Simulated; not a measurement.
## AlAs (zincblende): gap against strain (biaxial in x and y, z held)

AlAs built on the zincblende prototype, relaxed with r2SCAN in a plane-wave code, then strained (biaxial in x and y, z held; changes of length per length, axes as in the cell below) with the atoms relaxed again within the symmetry that is left. Space group F-43m (No. 216), cubic; conventional cell a = 5.678 Å, 22.88 Å³ an atom. Al has 4 As at 2.46 Å; As has 4 Al at 2.46 Å. Calculated for a static, non-magnetic cell.

```yaml
crystal:
  lattice:
    - [0.00000, 2.83892, 2.83892]
    - [2.83892, 0.00000, 2.83892]
    - [2.83892, 2.83892, 0.00000]
  atoms:
    - { symbol: Al, position: [0.00000, 0.00000, 0.00000] }
    - { symbol: As, position: [0.25000, 0.25000, 0.25000] }
```

Gaps are the least over each mesh (PBE 8×8×8, r2SCAN 8×8×8, HSE06 6×6×6 when unstrained) and the special points, which keep their unstrained names; stress is the change from the unstrained cell, compression positive.

```
strain (%)  gap, PBE (eV)  gap, r2SCAN (eV)  gap, HSE06 (eV)  edges, HSE06  in-plane stress, r2SCAN (GPa)  energy rise, r2SCAN (meV/atom)
     -2.15          1.310             1.669            1.942         Γ → X                          +4.06                            11.9
     -1.18          1.380             1.737            2.012         Γ → X                          +2.14                             3.5
       0.0          1.460             1.815            2.093         Γ → X                           0.00                             0.0
     +1.03          1.430             1.776            2.057         Γ → X                          -1.70                             2.5
     +4.04          1.247             1.680            1.970         Γ → X                          -5.87                            36.8
```

Between zero and the nearest strains the slope of the HSE06 gap against strain is +0.068 eV per percent for negative and -0.034 for positive strain; it falls either way, as happens when edge states split or other valleys take over. With PBE the edges change from Γ → X (indirect) to Γ (direct) between +1.03 and +4.04 %.

The runs are scalar-relativistic, without spin-orbit coupling.

The meshes of the hybrids are coarse, so their gaps aren't converged to the digits shown.

Wall times with 2 atoms in the input: PBE single point (5 runs), 1 to 2.1 s each on 2 to 4 threads; r2SCAN single point (5 runs), 2.2 to 4.6 s each on 2 to 4 threads; HSE06 single point (5 runs), 27 to 38 s each on 2 to 4 threads, plus one NVIDIA H100 GPU for one of the runs. They ran on 2 to 4 threads of AMD EPYC 7R13 (Zen 3), where recorded, plus one NVIDIA H100 GPU for one of the runs. Each time covers all that its run computed. Some hosts were shared with other jobs. The program was a development build.
